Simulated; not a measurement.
Method: PBE+U (U_eff = 3.7 eV on Cr 3d), scalar-relativistic; collinear spin; PAW, 420 eV, Γ-centred 12×12×12 mesh, 0.05 eV Gaussian smearing; PAW files: the program's generated set soft_2.

A crystal of composition CrXO2, relaxed at this level of theory, gives this pattern between 10° and 80°.

Cu Kα1 powder pattern (kinematic, no thermal factors).
```tsv
2θ (°)	relative intensity
14.66	13
29.57	43
34.88	25
35.95	100
39.99	45
42.81	2
45.01	5
49.70	5
53.67	35
61.37	5
61.84	23
62.47	21
63.94	2
67.27	2
70.02	20
73.01	2
73.66	10
76.23	7
79.69	4
```

**Question.** Which lattice and cell does the pattern come from?

**Answer.** Trigonal, space group R-3m (No. 166), a = 2.998 Å, b = 2.998 Å, c = 18.114 Å, α = 90.00°, β = 90.00°, γ = 120.00°. The line positions fix the lattice at most, not the space group, and lines under 1 % of the strongest aren't listed; this is the group of the computed cell.

A compound CrXO2 has these computed properties.

| Item | Value |
| --- | --- |
| Band gap | zero (metallic) |
| Density of states at the Fermi level | 0.14 states/(eV·atom) |
| Magnetic state | ferromagnetic |
| Site spin moments | X -0.08; Cr 2.50 μB |
| Spin moment of the cell | 2.85 μB |
| Bader charges | X 0.44; Cr 1.81; O -1.12 e |
| Bulk modulus (Birch–Murnaghan) | 160 GPa |
| Pressure derivative B0′ | 4.5 |

Sites: X on 3a, Cr on 3b, O on 6c.

**Question.** Which element is X?
A. Pd
B. Rh
C. Ru
D. Cd

**Answer.** A. X is Pd, so the compound is CrPdO2.

The cell came from substitution into a structure type; whether the compound takes it is for experiment to say.

With a Hubbard U or exact exchange the result depends on the state in which the open shell ends, and a lower one can't be excluded. Site moments are of spin, integrated over atomic spheres.

Run times: 7 of the runs behind this (inputs of 4 atoms) took 71 s to 2.1 min of wall time each (median 95 s), on 2 threads of Arm Neoverse V2. Launch command: `dft run input.yaml --threads 2 --pin off --max-ram 2662MiB --backend cpu --events-out ev --progress --plain --runs-dir out`. The hosts were shared, so the times are rough. The program was a development build.
